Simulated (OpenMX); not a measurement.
A run of OpenMX 3.8.5 is set up as follows.

Contents of run.py:

```python
from ase.io import read
from ase.calculators.openmx import OpenMX

atoms = read('TiO.xyz')

def calculator():
    omx = OpenMX(
        label='TiO',
        command='openmx',
        nohup=True,
        xc='GGA-PBE',
        kpts=(7, 7, 5),
        system_currentdirectory='./',
        data_path='./DFT_DATA13',
        level_of_fileout=0,
        definition_of_atomic_species=[['Ti', 'Ti7.0-s3p2d2', 'Ti_PBE13'], ['O', 'O6.0-s2p2d1', 'O_PBE13']],
        atoms_speciesandcoordinates_unit='Ang',
        atoms_speciesandcoordinates=[['1', 'Ti', '0', '0', '0', 6.0, 6.0], ['2', 'O', '0', '0', '0', 3.0, 3.0]],
        scf_spinpolarization='off',
        scf_electronictemperature=580.226,
        scf_energycutoff=400.0,
        scf_maxiter=100,
        scf_eigenvaluesolver='band',
        scf_mixing_type='rmm-diisk',
        scf_init_mixing_weight=0.05,
        scf_min_mixing_weight=0.001,
        scf_max_mixing_weight=0.3,
        scf_mixing_history=25,
        scf_mixing_startpulay=8,
        scf_criterion=1e-08,
    )
    return omx

atoms.calc = calculator()
print('stress_eV_A3', atoms.get_stress().round(8).tolist())
print('forces_eV_A', atoms.get_forces().round(6).tolist())
print('energy_eV', round(atoms.get_potential_energy(), 6))
```

The input TiO.xyz:

```xyz
2
Lattice="3.0093900000 0.0000000000 0.0000000000 0.0000000000 3.0093900000 0.0000000000 0.0000000000 0.0000000000 3.6804200000" Properties=species:S:1:pos:R:3 pbc="T T T"
Ti     0.0000000000      0.0000000000      0.0000000000
O      0.0000000000      0.0000000000      1.8402100000
```

Potentials or basis: OpenMX 2013 PBE set, Ti7.0-s3p2d2, O6.0-s2p2d1, grid cutoff 400 Ry.

Command:

```bash
$ python run.py > run.log
```

**Question.** Estimate the pressure.

**Answer.** 0.0 GPa.

**Question.** What does it give for the band gap on the k mesh?

**Answer.** None (metal or under the smearing width).

Forces in eV/Å, atoms in the order of the input:
```
Ti  0.000 0.000 0.002
O   0.000 0.000 0.000
```

Caveat: the basis of atomic orbitals isn't converged, which shifts pressures, moduli and gaps; semilocal functionals often make such compounds metallic where correlation or magnetic order opens a gap, which also shifts bond lengths.

The PBE single point behind this (2 atoms in its input) needed 52 s of wall time on one thread of Arm Neoverse V1. The host was shared with other jobs.
